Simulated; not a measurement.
Computed with DFT PBE, scalar-relativistic, plane waves, PAW. Settings: cutoff 420 eV, Γ-centred meshes spaced at most about 0.3 Å⁻¹, and about 0.25 Å⁻¹ or finer for metals (2π included), Gaussian smearing. No spin polarisation.

Temperature and zero-point effects are left out.

Two forms of TaH were relaxed alike.

1.

```cif
data_structure
_symmetry_space_group_name_H-M 'Fm-3m'
_symmetry_Int_Tables_number 225
_cell_length_a 4.3196
_cell_length_b 4.3196
_cell_length_c 4.3196
_cell_angle_alpha 90.000
_cell_angle_beta 90.000
_cell_angle_gamma 90.000
_cell_volume 80.60
loop_
_atom_site_label
_atom_site_type_symbol
_atom_site_symmetry_multiplicity
_atom_site_Wyckoff_symbol
_atom_site_fract_x
_atom_site_fract_y
_atom_site_fract_z
_atom_site_occupancy
Ta1 Ta 4 a 0.00000 0.00000 0.00000 1
H1 H 4 b 0.50000 0.00000 0.00000 1
```

2.

```cif
data_structure
_symmetry_space_group_name_H-M 'Pnma'
_symmetry_Int_Tables_number 62
_cell_length_a 4.9240
_cell_length_b 3.4083
_cell_length_c 4.9234
_cell_angle_alpha 90.000
_cell_angle_beta 90.000
_cell_angle_gamma 90.000
_cell_volume 82.63
loop_
_atom_site_label
_atom_site_type_symbol
_atom_site_symmetry_multiplicity
_atom_site_Wyckoff_symbol
_atom_site_fract_x
_atom_site_fract_y
_atom_site_fract_z
_atom_site_occupancy
Ta1 Ta 4 c 0.74407 0.25000 0.49584 1
H1 H 4 c 0.61639 0.25000 0.87019 1
```

**Question.** Which form is favoured at zero pressure, and by what margin per atom?

**Answer.** Cell 2 is lower, by 89 meV/atom. Cell 1 has the rock salt type, space group Fm-3m (No. 225), 10.1 Å³/atom and no gap on its mesh; cell 2 has space group Pnma (No. 62), 10.3 Å³/atom and no gap. Counting H atoms around Ta (those within 1.25 times the shortest such distance or 1.15 times the sum of covalent radii, 1.27 where that leaves under three), cell 1 has Ta 6 and cell 2 has Ta 4. Both come from invented guesses. The lowest form computed isn't among them: it has space group Cccm (No. 66), 10.3 Å³/atom and lies 28 meV/atom below the best shown.

These runs have no spin–orbit coupling, which can matter for Ta. With hydrogen, zero-point motion can shift such differences by 10 meV/atom or more. Cells relaxed within their symmetry can be saddle points. Some structure types and database cells were kept out of the candidates from the start, so a known form may be missing.
